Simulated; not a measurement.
AgPd under changes of volume

One of the cells (16.461 Å³/atom); the others are scaled copies at fixed shape and fractional positions:

```
Ag Pd
1.0
     2.84256    0.00000    0.00000
     0.00000    2.84256    0.00000
     0.00000    0.00000    4.07453
Ag Pd
1 1
Direct
  0.50000 0.50000 0.50000
  0.00000 0.00000 0.00000
```

The cell was built by a generator and needn't be a form met in nature.

- Program: an electronic-structure code
- Functional: PBE
- Potentials or basis: built-in PAW
- Cutoff: 420 eV (not typed: the program's choice for these potentials)
- k mesh: 9 × 9 × 7
- Occupations: fermi-dirac, width 0.05 eV
- Spin: no spin polarisation

```tsv
volume (Å³/atom)	energy over the lowest point (meV/atom)	pressure (GPa)
15.474	?	?
15.803	10.77	5.6
16.132	2.50	2.6
16.461	0.00	-0.1
16.791	2.56	-2.4
17.120	9.59	-4.4
17.449	20.55	-6.2
```

Problem. What does the run at 15.474 Å³/atom give?

Solution. Energy over the lowest point 25.57 meV/atom; pressure 9.0 GPa.

Worked out: A Birch-Murnaghan fit of order 3 (a polynomial in V^(-2/3)) to the other rows has its minimum at 16.45 Å³/atom with B0 = V·E''(V) = 124 GPa and B' = 5.3 at fixed shape and positions, which overstates the stiffness. It gives 25.56 meV/atom at 15.474 Å³/atom, against the run's 25.57, and -dE/dV = 8.9 GPa, against 9.0.

Energies are extrapolated to zero smearing.

Time and hardware: 7 timed runs behind this (PBE single point; inputs of 2 atoms) needed 1.5 to 2.4 s of wall time each (median 1.7 s), on one thread of Intel Xeon at 2.3 GHz. Launch command: `dft run input.yaml --threads 1 --pin off --max-ram 3584MiB --backend cpu --events-out ev --progress --plain --runs-dir out`. The hosts were shared with other jobs. The program was a development build.
